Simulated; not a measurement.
input.yaml

```yaml
crystal:
  lattice:
    - [14.0, 0.0, 0.0]
    - [0.0, 14.4, 0.0]
    - [0.0, 0.0, 14.8]
  atoms:
    - { symbol: C, position: [0.5, 0.5, 0.5], spin: 0.01 }
  symmetry: { detect: false, time_reversal: true }
hamiltonian:
  xc: r2scan
  pseudopotentials:
    kind: paw
    paw:
      C: "pseudopotentials/C.paw"
basis:
  ecutwfc: 500
  fft_grid_basis: typed
kpoints:
  mp_grid: { grid: [1, 1, 1], shift: [0, 0, 0] }
magnetization:
  spin_polarized: true
scf:
  occupations: { method: fermi_dirac, width: 0.01 }
output:
  write_density: true
  write_potential: true
  elf: true
  volumetric_format: npy
```

Terminal output

```
Engine: dft, x86_64-unknown-linux-gnu
Pseudopotentials: kind: paw
Pseudopotential: C, paw, valence charge 4, recommended cutoff 500 eV (meta_gga) 
Functional definition: r2SCAN
  parameter k0 = 0.174
  parameter k1 = 0.065
  parameter a1 = 4.9479
  exchange = r2scan_x(k0 = k0, k1 = k1, a1 = a1)
  correlation = r2scan_c
Crystal: 1 atoms, lattice volume = 2983.680 Å³
Basis set: ecut = 500 eV, 75747 PW (Γ), exchange–correlation on 432×432×432 points (64 copies of the dense FFT grid, shifted against one another)
Bands: 7, of which v1, the nominal top of the filled ones, is band 2 counted from 1 (1 counted from 0)
Symmetry: 1 space group operations
k-points: 1
Non-local potential: C, projectors of the file, l = 0: 2, l = 1: 2, l = 2: 1
PAW form: soft (Blöchl's): semilocal exchange-correlation on the pseudo side does not see the compensation charge
PAW frozen core: C, regenerated for the run's functional (the file was generated under x = pbe(κ = 0.804, μ = 0.2195149727645171), c = pbe(β = 0.06672455060314922))
PAW one-centre angular grid: C, 302 points (default); XC on 239 of its mesh's 2573 points in the sphere
Initial density: superposition of atomic densities (neutral atoms: chi_scale 0, normalization atom)
Starting moments: Σ|m| = 0.01 μB on 1 of 1 site
Initial wavefunctions: pseudopotential atomic-orbital guess
Functional: x = r2scan, c = r2scan; τ floored in thin density (d = 2e-4 eV/Å³)
iter 1 solved again at ethr=1.11e-4 eV; its pass at ethr=3.10e-3 eV (dr2=4.43e-3 eV) is discarded
SCF iter   1: F=—  HF=-241.892025 eV  |F-HF|=—  |Δ(HF+E_count)|=         —  Δρ=3.59e-3 (↑3.26e-3 ↓3.59e-3)  dr2=4.73e-3  dr2_τ=3.83e-2  dr2_m=3.20e-1  M=1.022 μB ∫|m|=1.023 μB  β_m=1.00  ethr=1.11e-4  ⟨swp⟩=3.0  Hψ=124  notcnv=0
SCF iter   2: F=—  HF=-243.058851 eV  |F-HF|=—  |Δ(HF+E_count)|=    1.17e0  Δρ=3.66e-3 (↑3.66e-3 ↓3.56e-3)  dr2=1.90e-3  dr2_τ=4.13e-2  dr2_m=3.56e-1  M=2.000 μB ∫|m|=2.000 μB  β_m=1.00  ethr=1.11e-4  ⟨swp⟩=7.5  Hψ=47  notcnv=0  κ⁻¹=1.0e0(r=1)
spin=Collinear: Resta preconditioning applied to the charge; magnetization (m = ρ↑ − ρ↓) channel mixes plain (no charge-response kernel on spin).
SCF iter   3: F=—  HF=-243.450710 eV  |F-HF|=—  |Δ(HF+E_count)|=   3.92e-1  Δρ=5.95e-4 (↑5.95e-4 ↓2.06e-4)  dr2=9.31e-3  dr2_τ=4.46e-4  dr2_m=4.19e-3  M=2.000 μB ∫|m|=2.000 μB  β_m=1.00  ethr=4.74e-5  ⟨swp⟩=5.5  Hψ=52  notcnv=0  defer=2  κ⁻¹=7.7e-3(r=2)
SCF iter   4: F=—  HF=-243.507002 eV  |F-HF|=—  |Δ(HF+E_count)|=   5.63e-2  Δρ=1.63e-3 (↑1.63e-3 ↓8.03e-5)  dr2=4.74e-2  dr2_τ=4.64e-4  dr2_m=1.74e-2  M=2.000 μB ∫|m|=2.000 μB  β_m=1.00  ethr=4.74e-5  ⟨swp⟩=4.0  Hψ=43  notcnv=0  defer=2  κ⁻¹=6.7e-5(r=3)
SCF iter   5: F=—  HF=-243.644332 eV  |F-HF|=—  |Δ(HF+E_count)|=   1.37e-1  Δρ=5.56e-3 (↑5.56e-3 ↓5.66e-4)  dr2=5.11e-1  dr2_τ=4.32e-3  dr2_m=1.80e-1  M=2.000 μB ∫|m|=2.003 μB  β_m=1.00  ethr=4.74e-5  ⟨swp⟩=7.0  Hψ=46  notcnv=0  defer=2  κ⁻¹=4.1e-6(r=4)
...
SCF iter  41: F=-244.054331 eV  HF=-244.054334 eV  |F-HF|=2.34e-6  |Δ(HF+E_count)|=   9.32e-7  Δρ=2.61e-6 (↑2.61e-6 ↓1.49e-6)  dr2=2.21e-7  dr2_τ=1.10e-9  dr2_m=1.36e-8  M=2.000 μB ∫|m|=2.018 μB  β_m=1.20  ethr=2.66e-9  ⟨swp⟩=4.0  Hψ=34  notcnv=0  defer=2  κ⁻¹=4.7e-2(r=3)
SCF iter  42: F=-244.054332 eV  HF=-244.054333 eV  |F-HF|=4.53e-7  |Δ(HF+E_count)|=   6.60e-7  Δρ=1.52e-6 (↑1.52e-6 ↓5.71e-7)  dr2=5.19e-8  dr2_τ=6.49e-10  dr2_m=8.45e-9  M=2.000 μB ∫|m|=2.018 μB  β_m=1.20  ethr=2.50e-9  ⟨swp⟩=10.5  Hψ=148  notcnv=0  κ⁻¹=8.5e-3(r=4)
SCF iter  43: F=-244.054333 eV  HF=-244.054339 eV  |F-HF|=5.24e-6  |Δ(HF+E_count)|=   5.75e-6  Δρ=1.32e-6 (↑1.32e-6 ↓4.84e-7)  dr2=3.70e-8  dr2_τ=4.49e-10  dr2_m=7.67e-9  M=2.000 μB ∫|m|=2.018 μB  β_m=1.20  ethr=1.30e-9  ⟨swp⟩=11.5  Hψ=117  notcnv=0  κ⁻¹=5.6e-3(r=5)
SCF iter  44: F=-244.054333 eV  HF=-244.054338 eV  |F-HF|=5.12e-6  |Δ(HF+E_count)|=   4.95e-7  Δρ=1.31e-6 (↑1.31e-6 ↓4.82e-7)  dr2=3.57e-8  dr2_τ=4.59e-10  dr2_m=7.57e-9  M=2.000 μB ∫|m|=2.018 μB  β_m=1.20  ethr=9.25e-10  ⟨swp⟩=9.0  Hψ=95  notcnv=0  κ⁻¹=3.2e-1(r=5)
SCF iter  45: F=-244.054336 eV  HF=-244.054337 eV  |F-HF|=1.01e-6  |Δ(HF+E_count)|=   1.21e-6  Δρ=1.79e-6 (↑1.79e-6 ↓7.01e-7)  dr2=7.61e-8  dr2_τ=1.34e-9  dr2_m=1.30e-8  M=2.000 μB ∫|m|=2.018 μB  β_m=1.20  ethr=8.92e-10  ⟨swp⟩=13.5  Hψ=132  notcnv=0
Mixer restart at iter 45: flushing history
SCF iter  46: F=-244.054336 eV  HF=-244.054339 eV  |F-HF|=2.92e-6  |Δ(HF+E_count)|=   2.04e-6  Δρ=1.87e-6 (↑1.87e-6 ↓8.37e-7)  dr2=9.31e-8  dr2_τ=6.92e-10  dr2_m=1.11e-8  M=2.000 μB ∫|m|=2.018 μB  β_m=1.20  ethr=8.92e-10  ⟨swp⟩=12.5  Hψ=132  notcnv=0  κ⁻¹=1.0e0(r=1)
SCF iter  47: F=-244.054336 eV  HF=-244.054339 eV  |F-HF|=2.84e-6  |Δ(HF+E_count)|=   7.01e-8  Δρ=1.89e-6 (↑1.89e-6 ↓8.39e-7)  dr2=9.61e-8  dr2_τ=6.79e-10  dr2_m=1.10e-8  M=2.000 μB ∫|m|=2.018 μB  β_m=1.20  ethr=8.92e-10  ⟨swp⟩=5.5  Hψ=74  notcnv=0  κ⁻¹=1.0e0(r=1)
SCF iter  48: F=-244.054336 eV  HF=-244.054339 eV  |F-HF|=2.71e-6  |Δ(HF+E_count)|=   8.37e-8  Δρ=2.55e-6 (↑2.55e-6 ↓1.10e-6)  dr2=1.78e-7  dr2_τ=1.14e-9  dr2_m=1.66e-8  M=2.000 μB ∫|m|=2.018 μB  β_m=1.20  ethr=8.92e-10  ⟨swp⟩=12.0  Hψ=125  notcnv=0
Mixer restart at iter 48: flushing history
SCF iter  49: F=-244.054336 eV  HF=-244.054338 eV  |F-HF|=1.81e-6  |Δ(HF+E_count)|=   8.46e-7  Δρ=2.77e-6 (↑2.77e-6 ↓1.28e-6)  dr2=2.24e-7  dr2_τ=8.97e-10  dr2_m=1.57e-8  M=2.000 μB ∫|m|=2.018 μB  β_m=1.20  ethr=8.92e-10  ⟨swp⟩=4.5  Hψ=34  notcnv=0
SCF iter  50: F=-244.054334 eV  HF=-244.054290 eV  |F-HF|=4.39e-5  |Δ(HF+E_count)|=   4.77e-5  Δρ=3.84e-6 (↑3.84e-6 ↓2.44e-6)  dr2=3.57e-7  dr2_τ=1.02e-8  dr2_m=1.06e-7  M=2.000 μB ∫|m|=2.018 μB  β_m=1.20  ethr=8.92e-10  ⟨swp⟩=7.0  Hψ=50  notcnv=0  κ⁻¹=1.0e0(r=1)
SCF iter  51: F=-244.054336 eV  HF=-244.054338 eV  |F-HF|=2.04e-6  |Δ(HF+E_count)|=   4.81e-5  Δρ=4.16e-6 (↑4.16e-6 ↓2.32e-6)  dr2=5.56e-7  dr2_τ=2.50e-9  dr2_m=3.18e-8  M=2.000 μB ∫|m|=2.018 μB  β_m=1.20  ethr=8.92e-10  ⟨swp⟩=6.0  Hψ=45  notcnv=0  defer=2  κ⁻¹=4.8e-1(r=2)
SCF iter  52: F=-244.054334 eV  HF=-244.054284 eV  |F-HF|=4.95e-5  |Δ(HF+E_count)|=   5.40e-5  Δρ=4.01e-6 (↑4.01e-6 ↓2.29e-6)  dr2=2.95e-7  dr2_τ=8.09e-9  dr2_m=1.43e-7  M=2.000 μB ∫|m|=2.018 μB  β_m=1.20  ethr=8.92e-10  ⟨swp⟩=5.5  Hψ=47  notcnv=0  defer=2
Mixer restart at iter 52: flushing history
SCF iter  53: F=-244.054337 eV  HF=-244.054340 eV  |F-HF|=3.38e-6  |Δ(HF+E_count)|=   5.56e-5  Δρ=3.21e-6 (↑3.21e-6 ↓1.65e-6)  dr2=3.17e-7  dr2_τ=2.18e-9  dr2_m=1.81e-8  M=2.000 μB ∫|m|=2.018 μB  ethr=8.92e-10  ⟨swp⟩=8.5  Hψ=137  notcnv=0
Mixer restart at iter 53: flushing history
iteration 53: the SCF's residuals had fallen too slowly under its mixing. It goes on by minimising its free energy, and can end on another state than longer mixing would; under `scf.algorithm: density_mixing` no SCF does so, but by `scf.convergence.dm_fallback`
SCF iter  54: F=—  HF=-244.054337 eV  |F-HF|=—  |Δ(HF+E_count)|=   3.12e-6  Δρ=4.72e-7 (↑4.57e-7 ↓4.72e-7)  dr2=2.83e-9  dr2_τ=9.33e-11  dr2_m=4.98e-9  M=2.000 μB ∫|m|=2.018 μB  ethr=8.92e-10  ⟨swp⟩=24.5  Hψ=263  notcnv=0
SCF iter  55: F=—  HF=-244.054337 eV  |F-HF|=—  |Δ(HF+E_count)|=   5.12e-7  Δρ=6.96e-7 (↑6.96e-7 ↓5.08e-7)  dr2=6.62e-9  dr2_τ=2.15e-10  dr2_m=8.60e-9  M=2.000 μB ∫|m|=2.018 μB  ethr=7.07e-11  ⟨swp⟩=4.5  Hψ=89  notcnv=0
```

The calculation hadn't finished when its time ran out.

The run behind this was stopped at its time limit after 20 min of wall time on 4 threads of Intel Xeon Platinum 8259CL (Skylake/Cascade Lake). Command: `dft run input.yaml --threads 4 --pin off --max-ram 10240MiB --backend cpu --events-out ev --progress --plain --runs-dir out`. The host was shared, and the program was a development build.
